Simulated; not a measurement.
Structure optimisation: iron, A15

Level of theory: DFT, r2SCAN, plane waves (500 eV) with PAW, scalar-relativistic. The PAW files were generated under PBE, with cores re-solved for the functional.

k-point mesh 6×6×6, Fermi-Dirac smearing 0.1 eV, no spin polarisation. Cell and atoms relax.

Starting structure:

```yaml
crystal:
  lattice:
    - [4.5502851155, 0.0, 0.0]
    - [0.0, 4.5502851155, 0.0]
    - [0.0, 0.0, 4.5502851155]
  atoms:
    - { symbol: Fe, position: [0.0, 0.0, 0.0] }
    - { symbol: Fe, position: [0.5, 0.5, 0.5] }
    - { symbol: Fe, position: [0.25, 0.0, 0.5] }
    - { symbol: Fe, position: [0.75, 0.0, 0.5] }
    - { symbol: Fe, position: [0.5, 0.25, 0.0] }
    - { symbol: Fe, position: [0.5, 0.75, 0.0] }
    - { symbol: Fe, position: [0.0, 0.5, 0.25] }
    - { symbol: Fe, position: [0.0, 0.5, 0.75] }
hamiltonian:
  xc: r2scan
  pseudopotentials:
    kind: paw
    paw:
      Fe: "pseudopotentials/Fe.paw"
basis:
  ecutwfc: 500
  fft_grid_basis: typed
kpoints:
  mp_grid: { grid: [6, 6, 6], shift: [0, 0, 0] }
magnetization:
  spin_polarized: false
scf:
  occupations: { method: fermi_dirac, width: 0.1 }
relax:
  max_steps: 60
  f_tol: 0.01
  cell: {}
```

What cell does the relaxation end in?

Pm-3n with a = 4.329 Å; 10.14 Å³ per atom against 11.78 at the start (-13.9 %).

How much energy does the relaxation gain?

187.5 meV per atom.

Path of the relaxation (the plane waves are chosen anew near the end, which can shift the energy a little):

```tsv
step	E − E(final) (meV/atom)	V (Å³/atom)	P (GPa)	max force (eV/Å)
0	187.48	11.777	-31.89	0.000
1	10.92	10.508	-9.78	0.000
2	0.14	10.031	3.48	0.000
3	-0.94	10.148	-0.11	0.000
4	-0.95	10.145	0.00	0.000
5	0.00	10.145	-0.14	0.000
6	-0.01	10.140	0.00	0.000
7	0.00	10.140	0.00	0.000
```

Spin polarisation is off here; a magnetic state may lie lower.

The r2SCAN relaxation behind this (8 atoms in its input) took 2 min (wall time) on 2 threads (processor not recorded). The program was a development build.
